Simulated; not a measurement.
**Forms of KTl3In3: one energy to predict**

All numbers below come from an electronic-structure code, DFT PBE, scalar-relativistic, plane waves, PAW. All cells share a 420 eV cutoff and Γ-centred k meshes spaced about 0.3 Å⁻¹ or finer (0.25 for metals, 2π included). No spin polarisation.

Temperature and zero-point effects are left out. Rows are sorted by volume; energies count from the lowest form computed. Coordination counts all near atoms (those within 1.25 times the shortest distance at each site; a plus sign parts nearer from farther groups; a slash parts the counts of unlike sites).

```tsv
row	form	source	atoms	coordination	V (Å³/atom)	gap on mesh (eV)	ΔE (meV/atom)
1	P6/mmm	invented	7	K 2+6, Tl 8/12, In 6+4	33.0	0	0
2	R-3m	invented	7	K 12, Tl 10, In 1+3/2+6	33.2	0	21
3	P4mm	invented	7	K 9+4, Tl 9/8+2, In 1+1/1+8/4+9	34.1	0	?
4	P6/mmm	invented	7	K 2+6, Tl 6+4, In 8/12	34.1	0	63
5	P6/mmm	invented	7	K 6, Tl 2+4, In 2+6	36.0	0	46
```

The cell of row 3:

```
K Tl In
1.0
     4.70980    0.00000    0.00000
     0.00000    4.70980    0.00000
     0.00000    0.00000   10.75247
K Tl In
1 3 3
Direct
  0.00000 0.00000 0.22568
  0.50000 0.00000 0.86988
  0.00000 0.50000 0.86988
  0.50000 0.50000 0.08793
  0.00000 0.00000 0.58363
  0.50000 0.50000 0.39859
  0.50000 0.50000 0.66807
```

Q: Estimate the missing energy, and say where the row ranks.

A: 13 meV/atom, which puts it above row 1 and below row 2. Counting all near atoms, row 3 has K 9+4, Tl 9/8+2, In 1+1/1+8/4+9 and the lowest form (row 1) has K 2+6, Tl 8/12, In 6+4.

An observed structure of this formula, if there is one, may be missing.

The k mesh leaves some 4 meV/atom of noise in the energy of each metallic cell. These runs have no spin–orbit coupling, which can matter for Tl. Cells relaxed within their symmetry can be saddle points. Some structure types and database cells were kept out of the candidates from the start, so a known form may be missing.

Timing: 10 of the runs behind this (PBE cell relaxation; inputs of 7 atoms) took 12 s to 2.3 min of wall time each (median 50 s), on one thread of Intel Xeon 6975P-C (Granite Rapids). Launch command: `dft run input.yaml --threads 1 --pin off --max-ram 2560MiB --backend cpu --events-out ev --progress --plain --runs-dir out`. The hosts were shared with other jobs. The program was a development build.
